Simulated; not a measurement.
A trial form of Si4Ge3

Theory: DFT PBE, scalar-relativistic, plane waves, PAW. Cutoff 420 eV, Gaussian smearing, Γ-centred meshes. Cell and atoms relax first on a coarse mesh, the cell is then made exact in the group found at 0.06 to 0.08 Å, and last on a converged mesh; the steps can't lower the symmetry of their start. No spin polarisation.

This trial cell of Si4Ge3 was written down by chemical analogy (R-3, No. 148). Its size is a guess.

```
CELL_PARAMETERS angstrom
5.18150 2.99154 3.19867
-5.18150 2.99154 3.19867
0.00000 -5.98308 3.19867
ATOMIC_POSITIONS crystal
Si 0.16071 0.01786 0.44643
Si 0.83929 0.98214 0.55357
Si 0.44643 0.16071 0.01786
Si 0.55357 0.83929 0.98214
Si 0.01786 0.44643 0.16071
Si 0.98214 0.55357 0.83929
Si 0.87500 0.87500 0.87500
Si 0.12500 0.12500 0.12500
Ge 0.73214 0.30357 0.58929
Ge 0.26786 0.69643 0.41071
Ge 0.41071 0.26786 0.69643
Ge 0.58929 0.73214 0.30357
Ge 0.69643 0.41071 0.26786
Ge 0.30357 0.58929 0.73214
```

Energies over the elements count from the elements' standard structures at the same level, with no fitted energy shifts.

Task: What does it relax into?

Result: The symmetry stays R-3 (No. 148). The volume per atom grows by 2.3 %, from 21.2 to 21.7 Å³. The shortest distance goes from 2.40 Å (Si–Ge, Ge–Ge and Si–Si) to 2.36 Å (Si–Si). Conventional cell: a = 10.440 Å, c = 9.673 Å. Around Si on a site of symmetry 1 lie 2 Si at 2.36–2.38 Å and 2 Ge at 2.42 Å; around Si on a site of symmetry 3 lie 4 Si at 2.38 Å; Ge is surrounded by 2 Si at 2.42 Å and 2 Ge at 2.48 Å.

```cif
data_structure
_symmetry_space_group_name_H-M 'P 1'
_symmetry_Int_Tables_number 1
_cell_length_a 6.8361
_cell_length_b 6.8361
_cell_length_c 6.8361
_cell_angle_alpha 99.571
_cell_angle_beta 99.571
_cell_angle_gamma 99.571
_cell_volume 304.39
loop_
_atom_site_label
_atom_site_type_symbol
_atom_site_fract_x
_atom_site_fract_y
_atom_site_fract_z
_atom_site_occupancy
Si1 Si 0.15358 0.01881 0.44062 1
Si2 Si 0.84642 0.98119 0.55938 1
Si3 Si 0.44062 0.15358 0.01881 1
Si4 Si 0.55938 0.84642 0.98119 1
Si5 Si 0.01881 0.44062 0.15358 1
Si6 Si 0.98119 0.55938 0.84642 1
Si7 Si 0.87673 0.87673 0.87673 1
Si8 Si 0.12327 0.12327 0.12327 1
Ge1 Ge 0.73813 0.30271 0.59507 1
Ge2 Ge 0.26187 0.69729 0.40493 1
Ge3 Ge 0.40493 0.26187 0.69729 1
Ge4 Ge 0.59507 0.73813 0.30271 1
Ge5 Ge 0.69729 0.40493 0.26187 1
Ge6 Ge 0.30271 0.59507 0.73813 1
```

Task: How does it come out in energy, and is it a metal?

Result: The formation energy is +0.012 eV/atom. The gap on the 6×6×6 mesh of the 14-atom cell is 0.71 eV.

The formation energy is too near zero to say whether this cell lies below the elements.

The last run used Gaussian smearing of 0.02 eV. Kohn–Sham gaps at this level usually fall short of measured ones. A later test with randomly moved atoms came back to the same energy, though modes that don't fit the test's cell weren't probed.

Of two of the runs behind this (PBE cell relaxation; inputs of 14 atoms), the shorter needed 40 s of wall time and the longer 4.3 min, on one thread of Intel Xeon Platinum 8259CL (Skylake/Cascade Lake). Launch command: `dft run input.yaml --threads 1 --pin off --max-ram 2560MiB --backend cpu --events-out ev --progress --plain --runs-dir out`. The hosts were shared, so the times are rough. The program was a development build.
